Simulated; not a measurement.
An input:

```yaml
crystal:
  lattice:
    - [2.9265094308, 0.0, 0.0]
    - [0.0, 2.9265094308, 0.0]
    - [0.0, 0.0, 2.9265094308]
  atoms:
    - { symbol: Cd, position: [0.0, 0.0, 0.0] }
hamiltonian:
  xc: lda
  pseudopotentials:
    kind: paw
    paw:
      Cd: "pseudopotentials/Cd.paw"
basis:
  ecutwfc: 420
  fft_grid_basis: typed
kpoints:
  mp_grid: { grid: [12, 12, 12], shift: [0, 0, 0] }
magnetization:
  spin_polarized: false
scf:
  occupations: { method: fermi_dirac, width: 0.1 }
  lower_state_search: "off"
output:
  stress: true
  write_density: true
  write_potential: true
  elf: true
  volumetric_format: npy
```

Terminal output

```
Warning: the record states the generating functional pbe (its physics header spells it `PBE`), which answers neither for hamiltonian.xc's functional nor for the lda family's — results may be inconsistent (PPs are generated against a specific XC)
Engine: dft, x86_64-unknown-linux-gnu
Pseudopotentials: kind: paw
Pseudopotential: Cd, paw, valence charge 20, recommended cutoff 420 eV (normal) 
Functional definition: SPW92
  exchange = slater_x
  correlation = pw_c
Crystal: 1 atoms, lattice volume = 25.064 Å³
Basis set: ecut = 420 eV, 461 PW (Γ)
Bands: 14, of which v1, the nominal top of the filled ones, is band 10 counted from 1 (9 counted from 0)
Symmetry: 48 space group operations
Space group: Pm-3m (ITA 221), of the structure as read, at distance tolerance 2.9e-5 Å
k-points: 84 of 1728
Non-local potential: Cd, projectors of the file, l = 0: 3, l = 1: 2, l = 2: 2, l = 3: 1
PAW form: soft (Blöchl's): semilocal exchange-correlation on the pseudo side does not see the compensation charge
PAW frozen core: Cd, regenerated for the run's functional, and the local potential with it (the file was generated under x = pbe(κ = 0.804, μ = 0.2195149727645171), c = pbe(β = 0.06672455060314922))
PAW one-centre angular grid: Cd, 590 points (default); XC on 64 Gauss nodes
Initial density: superposition of atomic densities (neutral atoms: chi_scale 0, normalization atom), corrected by the library's trained network
Initial wavefunctions: pseudopotential atomic-orbital guess
Functional: x = slater, c = lda
SCF iter   1: F=—  HF=-8117.683858 eV  |F-HF|=—  |Δ(HF+E_count)|=         —  Δρ=8.40e-3  dr2=1.18e-2  ethr=1.77e-3  ⟨swp⟩=5.3  Hψ=6004  notcnv=0
SCF iter   2: F=—  HF=-8117.680263 eV  |F-HF|=—  |Δ(HF+E_count)|=   3.59e-3  Δρ=2.70e-3  dr2=9.93e-4  ethr=5.88e-5  ⟨swp⟩=2.7  Hψ=2564  notcnv=0
SCF iter   3: F=—  HF=-8117.680026 eV  |F-HF|=—  |Δ(HF+E_count)|=   2.37e-4  Δρ=7.48e-4  dr2=4.97e-5  ethr=4.96e-6  ⟨swp⟩=2.0  Hψ=1532  notcnv=0
SCF iter   4: F=—  HF=-8117.680062 eV  |F-HF|=—  |Δ(HF+E_count)|=   3.63e-5  Δρ=1.95e-5  dr2=1.04e-7  ethr=2.48e-7  ⟨swp⟩=1.4  Hψ=1451  notcnv=0
iter 5 did not close the SCF: its close was put off for the readings that it lacked (scf_convergence_deferred on its scf_iter line)
SCF iter   5: F=-8117.680062 eV  HF=-8117.680062 eV  |F-HF|=6.84e-10  |Δ(HF+E_count)|=   6.09e-8  Δρ=2.95e-6  dr2=1.11e-9  ethr=5.22e-10  ⟨swp⟩=2.2  Hψ=1704  notcnv=0
SCF iter   6: F=-8117.680062 eV  HF=-8117.680062 eV  |F-HF|=1.00e-11  |Δ(HF+E_count)|=  3.59e-10  Δρ=2.37e-7  dr2=1.05e-11  ethr=5.56e-12  ⟨swp⟩=3.9  Hψ=5065  notcnv=0
SCF 1 converged in 6 iterations: F = -8117.680062 eV  dr2 = 1.05e-11
SCF converged after 6 iterations
Free energy (F): -8117.680062 eV
Harris-Foulkes:  -8117.680062 eV  (|F-HF|=1.00e-11)
Internal energy: -8117.663528 eV  (E = F + TS)
E sigma→0 (E₀):  -8117.671795 eV
Entropy (-TS):   -0.016534 eV (-16.534 meV/atom)
Fermi energy:    11.506659 eV
--- Per-component energies (eV) ---
  E_band       = -449.374591
  E_kinetic    = 505.255619
  E_local      = -3265.345935  (includes V_loc(G=0)·N_el)
  E_nonlocal   = 39.243835
  E_hartree    = 1516.394408
  E_xc         = -175.570192
  E_vxc        = -221.449320  (∫ρ·V_xc dr)
  E_paw        = -3946.270741  (= ΣΔE_a)
  E_vpaw       = -539.867405  (= ΣTr[D̂ρ^β])
  E_aug_tail   = 0.000012  (compensation charges beyond the density's cutoff)
  E_ewald      = -2792.137103
  E_core_change = 0.766569  (= ΣΔE_core)
  E_smearing   = -0.016534  (= −TS)
  E_closure    = -0.000000  (closes the sum)
  Σ components = -8117.680062   (vs F -8117.680062, Δ=0.00e0)
--- Stress (GPa, compression-positive) ---
       -3.082545       0.000000      -0.000000
        0.000000      -3.082545       0.000000
        0.000000       0.000000      -3.082545
  P = ⅓ Tr σ = -3.0825 GPa (-30.825 kbar)
--- Band table (eV; the first three rows and the last of 84) ---
  k-point 0: bands = ["-91.0138", "-52.1185", "-52.1185", "-52.1185", "1.9258", "1.9258", "3.4597", "3.4597", "3.4597", "3.6599", "21.4820", "21.4820", "21.4820", "25.3911"]
  k-point 1: bands = ["-91.0136", "-52.1216", "-52.1183", "-52.1183", "1.9344", "1.9850", "3.4276", "3.4276", "3.4624", "3.7948", "20.0485", "21.6540", "21.6540", "25.4110"]
  k-point 2: bands = ["-91.0131", "-52.1299", "-52.1177", "-52.1177", "1.9580", "2.1338", "3.3410", "3.3410", "3.4698", "4.2179", "17.6697", "22.1546", "22.1546", "25.4702"]
  k-point 83: bands = ["-91.0056", "-52.1564", "-52.1564", "-52.1564", "2.3502", "2.3502", "2.3502", "3.8957", "3.8957", "16.0838", "16.0838", "16.0838", "19.2342", "19.9757"]
```

Launched by

```sh
dft run input.yaml --threads 2 --pin off --max-ram 5120MiB --backend cpu --events-out ev --progress --plain --runs-dir out
```

On 2 threads of Intel(R) Xeon(R) Platinum 8375C CPU @ 2.90GHz (Ice Lake) (shared host) this took about 1.4 s of wall time and 2.3 s of CPU time.
